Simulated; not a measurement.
The calculation used DFT PBE, scalar-relativistic, plane waves, PAW. Settings: cutoff 420 eV, Γ-centred meshes spaced at most about 0.3 Å⁻¹, and about 0.25 Å⁻¹ or finer for metals (2π included), Gaussian smearing. No spin polarisation.

All energies are static (0 K, no zero-point motion).

Question: Order these relaxed structures of Ta₄In by energy, lowest first, with the energy over the lowest of them.
A.

```
CELL_PARAMETERS angstrom
0.00000 2.35536 11.71386
1.71700 0.00000 11.71386
1.71700 2.35536 0.00000
ATOMIC_POSITIONS crystal
Ta 0.39538 0.39538 0.60462
Ta 0.60462 0.60462 0.39538
Ta 0.20091 0.20091 0.79909
Ta 0.79909 0.79909 0.20091
In 0.00000 0.00000 0.00000
```

B.

```
CELL_PARAMETERS angstrom
-3.69362 3.69362 1.74997
3.69362 -3.69362 1.74997
3.69362 3.69362 -1.74997
ATOMIC_POSITIONS crystal
Ta 0.40359 0.81022 0.21382
Ta 0.18978 0.40359 0.59337
Ta 0.59641 0.18978 0.78618
Ta 0.81022 0.59641 0.40663
In 0.00000 0.00000 0.00000
```

C.

```
CELL_PARAMETERS angstrom
2.37918 1.37362 4.82822
-2.37918 1.37362 4.82822
0.00000 -2.74724 4.82822
ATOMIC_POSITIONS crystal
Ta 0.79578 0.79578 0.79578
Ta 0.40623 0.40623 0.40623
Ta 0.20422 0.20422 0.20422
Ta 0.59377 0.59377 0.59377
In 0.00000 0.00000 0.00000
```

Answer: A (0 meV/atom), B (12 meV/atom), C (77 meV/atom). Forms: A Fmmm; B I4/m; C R-3m. Counting all near atoms (those within 1.25 times the shortest distance at each site; a plus sign parts nearer from farther groups; a slash parts the counts of unlike sites): A has Ta 14/8+6, In 8+6; B has Ta 14, In 8+6; C has Ta 8+3/8+6, In 8+6. All come from invented guesses. The lowest form computed isn't among them: it has Ta and In ordered on bcc sites, space group I4/mmm (No. 139), 18.9 Å³/atom and lies 16 meV/atom below the best shown. Even the lowest of the cells shown lies +0.08 eV/atom against the elements.

For metals, differences of a few meV/atom aren't resolved. These runs have no spin–orbit coupling, which can matter for Ta. Cells relaxed within their symmetry can be saddle points. Some types were kept out of the candidates beforehand, so the set may lack a known form.
